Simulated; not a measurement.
The calculation used DFT PBE, scalar-relativistic, plane waves, PAW. All cells share a 420 eV cutoff and Γ-centred k meshes spaced at most about 0.3 Å⁻¹ (2π included). No spin polarisation in the final relaxations.

These are static total energies at zero pressure. All come from trial cells, and lower structures may exist.

Question: Order these relaxed structures of Be₂ZnO₃ by energy, lowest first, with the energy over the lowest of them.
A.

```
Be Zn O
1.0
    -1.42225    1.42225    6.32867
     1.42225   -1.42225    6.32867
     1.42225    1.42225   -6.32867
Be Zn O
2 1 3
Direct
  0.67789 0.67789 0.00000
  0.32211 0.32211 0.00000
  0.00000 0.00000 0.00000
  0.75000 0.25000 0.50000
  0.39312 0.89312 0.50000
  0.10688 0.60688 0.50000
```

B.

```
Be Zn O
1.0
     2.86876    0.00000    0.00000
    -1.43438    2.48442    0.00000
     0.00000    0.00000    7.25774
Be Zn O
2 1 3
Cartesian
  0.0000 0.0000 7.1667
  0.0000 1.6563 4.9925
  1.4344 0.8281 2.4850
  0.0000 1.6563 6.6111
  1.4344 0.8281 4.4525
  0.0000 0.0000 1.5087
```

C.

```
Be Zn O
1.0
     4.36006   -2.50567    0.00000
     4.36006    2.50567    0.00000
     0.00000    0.00000    4.63413
Be Zn O
4 2 6
Direct
  0.01367 0.33391 0.00103
  0.66609 0.98633 0.00103
  0.98633 0.66609 0.50103
  0.33391 0.01367 0.50103
  0.31988 0.68012 0.99185
  0.68012 0.31988 0.49185
  0.04859 0.33573 0.36070
  0.28390 0.71610 0.42564
  0.66427 0.95141 0.36070
  0.71610 0.28390 0.92564
  0.95141 0.66427 0.86070
  0.33573 0.04859 0.86070
```

Answer: C (0 meV/atom), A (66 meV/atom), B (125 meV/atom). Forms: C Be and Zn ordered on wurtzite sites, Cmc2_1; A Be and Zn ordered on zinc blende sites, I-4m2; B Be and Zn ordered on zinc blende sites, P3m1. Counting O atoms around Be and Zn (those within 1.25 times the shortest such distance or 1.15 times the sum of covalent radii, 1.27 where that leaves under three; a plus sign parts nearer from farther groups; a slash parts the counts of unlike sites): C has Be 4, Zn 4; A has Be 4, Zn 4; B has Be 1+3/4, Zn 4.

With atoms moved at random, Cmc2_1 came back. Other cells relaxed within their symmetry can be saddle points. Some structure types and database cells were kept out of the candidates from the start, so a known form may be missing.

Timing: 3 of the runs behind this (PBE cell relaxation; inputs of 6 to 12 atoms) needed 80 s to 2.3 min of wall time each, on one thread of Intel Xeon at 2.5 GHz (Skylake/Cascade Lake). Launch command: `dft run input.yaml --threads 1 --pin off --max-ram 2560MiB --backend cpu --events-out ev --progress --plain --runs-dir out`. The hosts were shared, so the times are rough. The program was a development build.
